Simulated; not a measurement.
The same group exchange along the group Mg, Zn, Cd.

Program: an electronic-structure code. Geometries: PBE0-D4/def2-TZVP. ΔE: electronic, gas phase. CBS: MP2 limit from def2 TZ/QZ plus the TZ coupled-cluster correction, frozen cores. This one scheme is used for every species. Functionals use def2-TZVPP. B3LYP here is the variant with VWN-RPA as its local correlation; programs differ in this. Elements past krypton have def2 core potentials. For Cd, Mg outer-core shells are correlated without core-valence functions, which leaves a few kJ/mol of doubt a bond. Scalar relativity is left out up to krypton. One conformer a species, not always the lowest.

| reaction | CCSD(T)/CBS(def2) (kJ/mol) |
| --- | --- |
| `C[CH2][Mg][Cl]` + `CC` → `C[CH2][Mg][CH2]C` + HCl | 243 |
| `C[CH2][Zn][Cl]` + `CC` → `C[CH2][Zn][CH2]C` + HCl | ? |
| `C[CH2][Cd][Cl]` + `CC` → `C[CH2][Cd][CH2]C` + HCl | 178 |

**Question.** Fill in the missing values. (An estimate is asked.)

**Answer.** The program gave: `C[CH2][Zn][Cl]` + `CC` → `C[CH2][Zn][CH2]C` + HCl: +184.4 kJ/mol.

Largest T1 diagnostic: 0.013, for `C[CH2][Zn][Cl]`.

Wall-clock times of runs on species here: PBE0-D4/def2-TZVP vibrational analysis (8 runs), 1.5 s to 3.1 min each. They ran on 2 to 4 threads of various AMD EPYC and Arm Neoverse processors (where recorded), plus one NVIDIA H100 GPU for 3 of the runs. Some shared hosts and GPUs; development build.
